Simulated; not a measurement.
Method: DFT PBE, scalar-relativistic, plane waves, PAW. All cells share a 420 eV cutoff and Γ-centred k meshes spaced about 0.3 Å⁻¹ or finer (0.25 for metals, 2π included). No spin polarisation.

These are static total energies at zero pressure.

Two forms of Rb2PbO2 were relaxed alike.

A. Space group R-3m (No. 166), trigonal, a = 3.876 Å, c = 34.785 Å. Rb is surrounded by 3 O at 2.69 Å and 3 Pb at 3.68 Å; around Pb lie 6 O at 2.65 Å and 6 Rb at 3.68 Å; around O lie 3 Pb at 2.65 Å and 3 Rb at 2.69 Å.

B. Space group P6_3mc (No. 186), hexagonal, a = 4.444 Å, c = 16.081 Å. Around Rb on its first site lie 3 O at 2.66 Å and 3 Pb at 3.82 Å; Rb on its second site has 3 O at 2.95 Å and 3 Pb at 3.46 Å; around Pb lie 1 O at 2.12 Å, 3 O at 2.71 Å, 3 Rb at 3.46 Å and 3 Rb at 3.82 Å; around O on its first site lie 3 Pb at 2.71 Å and 3 Rb at 2.95 Å; O on its second site is surrounded by 1 Pb at 2.12 Å and 3 Rb at 2.66 Å.

Question: Which form is favoured at zero pressure, and by what margin per atom?

Answer: B is lower, by 10 meV/atom. A has space group R-3m (No. 166), 30.2 Å³/atom and no gap on its mesh; B has space group P6_3mc (No. 186), 27.5 Å³/atom and a gap of 1.21 eV. Counting O atoms around Pb and Rb (those within 1.25 times the shortest such distance or 1.15 times the sum of covalent radii; the shortest distance is added where it is long for a bond), A has Rb 3, Pb 6 from 2.7 Å and B has Rb 3, Pb 1. Both come from trial cells of a structure search, whose lowest cell (Cmcm, 28.2 Å³/atom) lies 139 meV/atom below the lower of the two.

For metals, differences of a few meV/atom aren't resolved. These runs have no spin–orbit coupling, which can matter for Pb. Kohn–Sham gaps at this level usually fall short of measured ones. The missing spin–orbit coupling can work the other way here. With atoms moved at random, B (by 139 meV/atom) fell into a lower structure. A had no clear such test and can be a saddle point. Some candidate types were left out of the draw beforehand, so a known form may be missing.

Wall time of the runs, where recorded: PBE cell relaxation (3 runs, 5 to 10 atoms), 44 s to 5.1 min each on one thread; PBE phonon run, 9.2 min on 3 threads. They ran on Arm Neoverse V2. Launch command of the longest: `dft run input.yaml --threads 3 --pin off --max-ram 7680MiB --backend cpu --events-out ev --progress --plain --runs-dir out`. Each time covers all that its run computed. The hosts were shared, and the program was a development build.
